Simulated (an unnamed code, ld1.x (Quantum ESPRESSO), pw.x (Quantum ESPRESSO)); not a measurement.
## Equation-of-state test of one TM potential (niobium (Nb))

Nb (Z = 41), norm-conserving Troullier–Martins (Kleinman–Bylander form), made with ld1.x (Quantum ESPRESSO) 7.5 (LDA (PW92), scalar-relativistic). Core [Kr], reference 4d4 5s0.5 5p0.5. Waves: 5s (bound): rc 2.95 bohr; 4d (bound): rc 2.60 bohr; 5p (bound): rc 4.05 bohr. Local part: the p channel. Core correction: a·sin(br)/r model core, default radius (core density twice the valence density).

Crystal test: fcc Nb in pw.x 7.5, no spin, 14³ k-points, Fermi–Dirac smearing 0.01 Ry, cutoffs 50/200 Ry. The reference is all-electron LAPW (unnamed code) with the same functional, mesh and smearing; V0 and B0 come from Birch–Murnaghan fits to the pressures at five volumes. Errors are pseudo minus all-electron; Δ is the rms difference of the E(V) curves that follow from these fits, minima aligned, over ±6 % about the mean V0. Mesh and smearing are coarse, so the numbers serve the comparison and aren't converged zero-temperature values; the lattice is a test structure that the element need not adopt.

| V (Å³/atom) | P all-electron (GPa) | P pseudo (GPa) |
| --- | --- | --- |
| 16.812 | 10.89 | 44.38 |
| 17.255 | 5.41 | 35.81 |
| 17.697 | 0.54 | 28.19 |
| 18.139 | -3.80 | 21.40 |
| 18.582 | -7.66 | 15.35 |

All-electron: a0 = 4.141 Å (V0 = 17.75 Å³/atom), B0 = 181.7 GPa.

Pseudopotential: mean pressure error (GPa): +27.95. The pressure does not cross zero within the volumes sampled, so no fit is given. The largest radius (4.05 bohr) exceeds half the bond length (2.76 bohr), so the spheres overlap, which is one possible source of error among others. This is a poor potential for the solid. The logarithmic derivative shows an extra or strongly shifted pseudo pole above the reference energy (s near 1.39 Ry).

At the middle volume, how do free energy and pressure move when the wave cutoff is lowered (ecutrho kept at four times it)?

```tsv
cutoff (Ry)	shift of F (meV/atom)	shift of P (GPa)
22	+446.7	-21.13
30	+8.5	-0.78
40	+1.7	-0.00
```

Input at the middle volume:

```
&control
  calculation='scf', prefix='x', pseudo_dir='./', outdir='./tmp', tstress=.true., disk_io='none'
/
&system
  ibrav=0, nat=1, ntyp=1, ecutwfc=50, ecutrho=200, nbnd=9,
  occupations='smearing', smearing='fd', degauss=0.01
/
&electrons
  conv_thr=1e-09, mixing_beta=0.4, electron_maxstep=70
/
ATOMIC_SPECIES
Nb 1.0 Nb.UPF
CELL_PARAMETERS angstrom
  0.00000000 2.06834613 2.06834613
  2.06834613 0.00000000 2.06834613
  2.06834613 2.06834613 0.00000000
ATOMIC_POSITIONS crystal
Nb 0.0000 0.0000 0.0000
K_POINTS automatic
14 14 14 0 0 0
```

```bash
pw.x < Nb.scf.in > Nb.scf.out
```

Lines of the output:

```
Message from routine setup:
     using ibrav=0 with symmetry is DISCOURAGED, use correct ibrav instead
     lattice parameter (alat)  =       5.5276  a.u.
     unit-cell volume          =     119.4253 (a.u.)^3
     number of electrons       =         5.00
     number of Kohn-Sham states=            9
     kinetic-energy cutoff     =      50.0000  Ry
     charge density cutoff     =     200.0000  Ry
     scf convergence threshold =      1.0E-09
     Exchange-correlation= PW
     number of k points=   104  Fermi-Dirac smearing, width (Ry)=  0.0100
     iteration #  1     ecut=    50.00 Ry     beta= 0.40
     total energy              =     -17.24371919 Ry
     estimated scf accuracy    <       0.06976466 Ry
     iteration #  2     ecut=    50.00 Ry     beta= 0.40
     total energy              =     -17.24028686 Ry
     estimated scf accuracy    <       0.01187382 Ry
     iteration #  3     ecut=    50.00 Ry     beta= 0.40
     total energy              =     -17.24219386 Ry
     estimated scf accuracy    <       0.00005014 Ry
     iteration #  4     ecut=    50.00 Ry     beta= 0.40
     total energy              =     -17.24219847 Ry
     estimated scf accuracy    <       0.00000614 Ry
     iteration #  5     ecut=    50.00 Ry     beta= 0.40
     total energy              =     -17.24219961 Ry
     estimated scf accuracy    <       0.00000014 Ry
     iteration #  6     ecut=    50.00 Ry     beta= 0.40
     total energy              =     -17.24219962 Ry
     estimated scf accuracy    <          1.6E-09 Ry
     iteration #  7     ecut=    50.00 Ry     beta= 0.40
     the Fermi energy is    11.7965 ev
!    total energy              =     -17.24219962 Ry
     estimated scf accuracy    <          2.0E-10 Ry
     smearing contrib. (-TS)   =      -0.00660687 Ry
     The total energy is F=E-TS. E is the sum of the following terms:
     one-electron contribution =       8.35347197 Ry
     hartree contribution      =       0.15193055 Ry
     xc contribution           =     -11.07828664 Ry
     ewald contribution        =     -14.66270863 Ry
     convergence has been achieved in   7 iterations
          total   stress  (Ry/bohr**3)                   (kbar)     P=      281.92
     Message from routine punch:
     Nothing written, as per user request (disk_io='none')
```

The run at the middle volume (104 k-points, 7 iterations) took about 4.5 s on one core of a shared host (Intel(R) Xeon(R) Platinum 8375C CPU @ 2.90GHz, 64 threads, 496 GiB, load 14).
